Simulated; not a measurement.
Si started on a N site next to N started in the widest void in wurtzite GaN, 97 atoms, charge 0

Level of theory: DFT, PBEsol, PAW, plane waves.

Command:

```sh
dft run in.yaml --threads 8 --pin off --max-ram 118750MiB --runs-dir r --events-out ev --progress --plain --backend cuda --devices 0, --max-vram 170GiB
```

The input less its lattice and atoms:

```yaml
crystal:
  symmetry: { detect: false }
kpoints:
  mp_grid: { grid: [1, 1, 1], shift: [0.25, 0.25, 0.25] }
hamiltonian:
  xc: pbesol
scf:
  occupations: { method: fermi_dirac, width: 0.01 }
relax:
  f_tol: 0.03
  max_steps: 80
  escape_saddle: false
  adjacent_minimum: "off"
output:
  forces: true
  eigenvalues: true
  populations: true
```

Start:

```
Ga N Si
1.0
     9.54824    0.00000    0.00000
     0.00000   11.02535    0.00000
     0.00000    0.00000   10.37124
Ga N Si
48 48 1
Cartesian
  1.6220 0.9185 2.6080
  1.6052 0.9186 7.7672
  9.5335 3.6543 2.5677
  9.5371 3.6899 7.7317
  4.7371 0.9356 2.5548
  4.7588 0.9242 7.7311
  3.1830 3.6685 2.5992
  3.1719 3.6912 7.7964
  1.5839 6.4459 2.5667
  1.6218 6.4318 7.7641
  9.5213 9.1664 2.5855
  9.5439 9.1859 7.7789
  7.9495 0.9173 2.5764
  7.9825 0.9150 7.7619
  6.3469 3.6959 2.5642
  6.3787 3.6640 7.7335
  4.8019 6.4556 2.5834
  4.7618 6.3951 7.7979
  3.2025 9.1830 2.5687
  3.1949 9.2261 7.7572
  7.9451 6.4332 2.6236
  7.9535 6.4324 7.7719
  6.3433 9.1780 2.6208
  6.3634 9.1721 7.7564
  0.0143 1.8566 5.1972
  0.0075 1.8159 0.0087
  3.1496 1.8692 5.1662
  3.2259 1.8376 10.3617
  1.5790 4.5694 5.1749
  1.5812 4.6166 10.3620
  9.5349 7.3618 5.1923
  0.0137 7.3549 10.3677
  6.3560 1.8407 5.1746
  6.3617 1.8453 0.0267
  4.7860 4.5903 5.1938
  4.7686 4.5561 10.3609
  3.1727 7.3343 5.1412
  3.1790 7.3280 10.3587
  1.5672 10.0897 5.1790
  1.5713 10.0847 10.3511
  7.9807 4.5749 5.1849
  7.9719 4.6044 0.0076
  6.3786 7.3484 5.1847
  6.3504 7.3201 10.3685
  4.7707 10.1029 5.1880
  4.7942 10.1052 0.0309
  7.9772 10.0794 5.1627
  7.9580 10.1039 10.3572
  9.5406 1.8257 1.9431
  0.0222 1.8141 7.1113
  3.1749 1.8136 1.9434
  3.1924 1.8290 7.1577
  1.5923 4.6014 1.9633
  1.5710 4.5847 7.1567
  0.0058 7.3326 1.9374
  0.0339 7.3952 7.1462
  6.4051 1.8408 1.9409
  6.3720 1.8302 7.1222
  4.7915 4.6130 1.9442
  4.8185 4.6179 7.1566
  3.2013 7.3511 1.9604
  3.1750 7.3436 7.1313
  1.5805 10.0974 1.9499
  1.5838 10.0860 7.1490
  7.9668 4.5820 1.9262
  7.9592 4.5800 7.1339
  6.3518 7.3157 1.9673
  6.3748 7.3566 7.1311
  4.7814 10.0985 1.9643
  4.7904 10.1380 7.1757
  7.9618 10.1193 1.9575
  7.9521 10.1204 7.0904
  1.5905 0.9657 4.5791
  1.5649 0.8941 9.7130
  0.0319 3.6594 4.5571
  0.0016 3.6684 9.7334
  4.7624 0.8747 4.5289
  4.7784 0.9328 9.7217
  3.1612 3.7221 4.5254
  3.1921 3.6598 9.7468
  1.6208 6.4323 4.5713
  1.6041 6.4186 9.7353
  0.0178 9.1570 4.5472
  9.5469 9.2019 9.7344
  7.9879 0.8998 4.5332
  7.9856 0.9156 9.7371
  6.3515 3.6915 4.5413
  6.3680 3.6804 9.7544
  4.7676 6.4556 9.7515
  3.1766 9.1747 4.5458
  3.1900 9.2070 9.7417
  7.9521 6.4538 4.5354
  7.9529 6.4381 9.7375
  6.3592 9.1881 4.5687
  6.3895 9.2163 9.7182
  6.3399 5.5674 6.1698
  4.7776 6.4210 4.5562
```

Steps:

```
 step  energy less the first (eV)  largest force component (eV/Å)
start                       0.000                           7.640
    1                      -5.460                           2.971
    2                      -7.644                           3.546
    3                      -8.916                           3.441
    4                     -10.014                           1.746
    5                     -10.550                           1.054
    6                     -10.850                           0.469
    7                     -10.914                           0.167
    8                     -10.926                           0.030
    9                     -10.926                           0.033
   10                     -10.926                           0.032
   11                     -10.927                           0.004
```

End:

```
Ga N Si
1.0
     9.54824    0.00000    0.00000
     0.00000   11.02535    0.00000
     0.00000    0.00000   10.37124
Ga N Si
48 48 1
Cartesian
  1.5898 0.9230 2.5986
  1.5784 0.9065 7.8036
  0.0204 3.6788 2.6217
  0.0066 3.6841 7.7899
  4.7875 0.8992 2.6138
  4.7777 0.9190 7.7873
  3.2280 3.6716 2.5799
  3.1183 3.5874 7.8386
  1.6270 6.4404 2.5760
  1.6075 6.4077 7.8051
  0.0107 9.1801 2.6024
  0.0070 9.1688 7.7894
  7.9790 0.9043 2.5973
  7.9930 0.9121 7.8010
  6.3820 3.6383 2.5710
  6.4317 3.6016 7.8302
  4.8447 6.3626 2.1503
  4.8418 6.3839 7.5502
  3.1701 9.1823 2.5805
  3.1891 9.2275 7.8108
  7.9762 6.4357 2.5678
  8.0353 6.4095 7.8347
  6.3726 9.1488 2.5756
  6.3967 9.2820 7.8408
  9.5363 1.8863 5.2054
  0.0125 1.8400 0.0146
  3.1763 1.8136 5.1874
  3.1876 1.8133 0.0352
  1.6206 4.6081 5.1970
  1.5988 4.5841 0.0330
  0.0080 7.3527 5.1880
  0.0308 7.3443 0.0216
  6.4159 1.7457 5.1925
  6.3857 1.8044 0.0202
  4.8941 4.2166 5.4020
  4.7927 4.5378 10.2228
  2.8600 7.6304 5.3207
  3.1982 7.3513 10.2606
  1.5075 10.2212 5.2069
  1.5883 10.1025 0.0121
  7.9446 4.6074 5.1863
  7.9851 4.5762 0.0333
  6.6852 7.4412 5.4106
  6.4065 7.3581 10.2332
  4.7488 10.0943 5.1984
  4.7781 10.1146 0.0314
  7.9637 10.1083 5.1933
  7.9812 10.1021 0.0316
  0.0071 1.8464 1.9622
  0.0095 1.8525 7.1543
  3.1958 1.8170 1.9827
  3.1651 1.7841 7.1355
  1.6185 4.5889 1.9837
  1.6046 4.5828 7.1425
  0.0294 7.3509 1.9593
  0.0422 7.3382 7.1361
  6.3828 1.7943 1.9616
  6.3974 1.7847 7.1426
  4.8101 4.4754 1.7960
  4.7558 4.3680 7.3284
  3.1703 7.3733 1.8347
  3.1529 7.3925 7.2096
  1.5833 10.1143 1.9557
  1.5778 10.1114 7.1509
  7.9752 4.5844 1.9793
  7.9603 4.5922 7.1403
  6.4530 7.3685 1.8094
  6.5294 7.4714 7.3267
  4.7804 10.0889 1.9813
  4.7842 10.1090 7.1439
  7.9681 10.0930 1.9775
  7.9939 10.1249 7.1383
  1.5567 0.9944 4.5427
  1.5938 0.9106 9.7501
  0.0151 3.7049 4.5653
  0.0176 3.6698 9.7435
  4.7850 0.9065 4.5629
  4.7800 0.9195 9.7422
  3.2318 3.6850 4.5527
  3.1446 3.6304 9.7618
  1.5326 6.4311 4.5306
  1.5936 6.4046 9.7358
  9.5396 9.1899 4.5551
  0.0065 9.1725 9.7383
  8.0007 0.8866 4.5437
  7.9829 0.9037 9.7484
  6.4481 3.5468 4.5183
  6.4340 3.6274 9.7512
  4.8003 6.4097 9.6425
  3.0722 9.3806 4.5312
  3.1906 9.2197 9.7395
  8.0254 6.4330 4.5132
  8.0160 6.3978 9.7559
  6.3483 9.1526 4.5524
  6.3744 9.2390 9.7646
  5.3979 6.0323 5.6002
  4.5105 6.6062 4.3273
```

The calculation finished and met its thresholds.

Time: 13 s of wall time on one NVIDIA GB200 with 8 processor threads, on a host shared with other runs; peak host memory 2 GiB.

Question: How much energy did the relaxation gain, and which atom moved most?

Answer: 10.93 eV in 11 steps, from a start with small random displacements (neighbours that lie too close to an added atom are first pushed off); atom 96 (N) moved 1.20 Å, the median atom 0.06 Å (drift of the whole cell removed).

The one k point has no symmetry partners, which can distort the end along one axis.
